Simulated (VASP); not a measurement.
From an unnamed-code input to VASP: KPbI$_{3}$ (cubic perovskite)

Unnamed-code input

```yaml
crystal:
  lattice:
    - [6.327687092, 0.0, 0.0]
    - [0.0, 6.327687092, 0.0]
    - [0.0, 0.0, 6.327687092]
  atoms:
    - { symbol: K, position: [0.0, 0.0, 0.0] }
    - { symbol: Pb, position: [0.5, 0.5, 0.5] }
    - { symbol: I, position: [0.5, 0.5, 0.0] }
    - { symbol: I, position: [0.5, 0.0, 0.5] }
    - { symbol: I, position: [0.0, 0.5, 0.5] }
kpoints:
  mp_grid: { grid: [4, 4, 4] }
  band_path:
    path: [[0.0, 0.0, 0.0], [0.0, 0.5, 0.0], [0.5, 0.5, 0.0], [0.5, 0.5, 0.5]]
    npoints: 1
hamiltonian:
  xc: pbe
scf:
  occupations: { method: fermi_dirac, width: 0.02 }
  n_extra_bands: 5
output:
  forces: true
  stress: true
  eigenvalues: true
```

Q: Translate this input to VASP.

A: 

INCAR

```
NBANDS = 30
EDIFF = 1E-7
PREC = Accurate
LELF = .TRUE.
LREAL = .FALSE.
GGA = PE
IBRION = -1
ISIF = 2
ISMEAR = -1
ENCUT = 520
SIGMA = 0.02
NELM = 120
NSW = 0
LASPH = .TRUE.
LCHARG = .TRUE.
LWAVE = .FALSE.
```

KPOINTS

```
KPOINTS created by Atomic Simulation Environment
0
Gamma
4 4 4
0 0 0
```

KPOINTS_OPT

```
special points
4
Reciprocal
0.0000000000 0.0000000000 0.0000000000 1
0.0000000000 0.5000000000 0.0000000000 1
0.5000000000 0.5000000000 0.0000000000 1
0.5000000000 0.5000000000 0.5000000000 1
```

POSCAR

```
K  Pb I
 1.0000000000000000
     6.3276870919817512   -0.0000000000000000   -0.0000000000000000
     0.0000000000000000    6.3276870919817512    0.0000000000000000
    -0.0000000000000000    0.0000000000000000    6.3276870919817512
 K   Pb  I
   1   1   3
Cartesian
 -0.0000000000000000 -0.0000000000000000  0.0000000000000000
  3.1638435459908756  3.1638435459908756  3.1638435459908756
  3.1638435459908756  3.1638435459908756 -0.0000000000000000
  3.1638435459908756  0.0000000000000000  3.1638435459908756
  0.0000000000000000  3.1638435459908756  3.1638435459908756
```

VASP ran with the recommended PBE PAW datasets (44 valence electrons in the cell). Other inputs would serve too.

```json
{"": "gap between bands v and c", "unnamed code": "1.39 eV", "VASP": "1.39 eV"}
{"": "least direct gap", "unnamed code": "1.39 eV", "VASP": "1.39 eV"}
{"": "pressure", "unnamed code": "0.4 GPa", "VASP": "0.3 GPa"}
```

The two codes use different PAW datasets and cutoffs. VASP's cell holds 44 valence electrons and the unnamed code's 74. The unnamed code's stress includes a Pulay correction; VASP's doesn't.

Cost: the PBE single point behind this (5 atoms in its input) took 89 s on one MPI rank of Intel Xeon Platinum 8488C. The command was `mpirun -np 1 vasp_std`. The host was shared with other jobs.
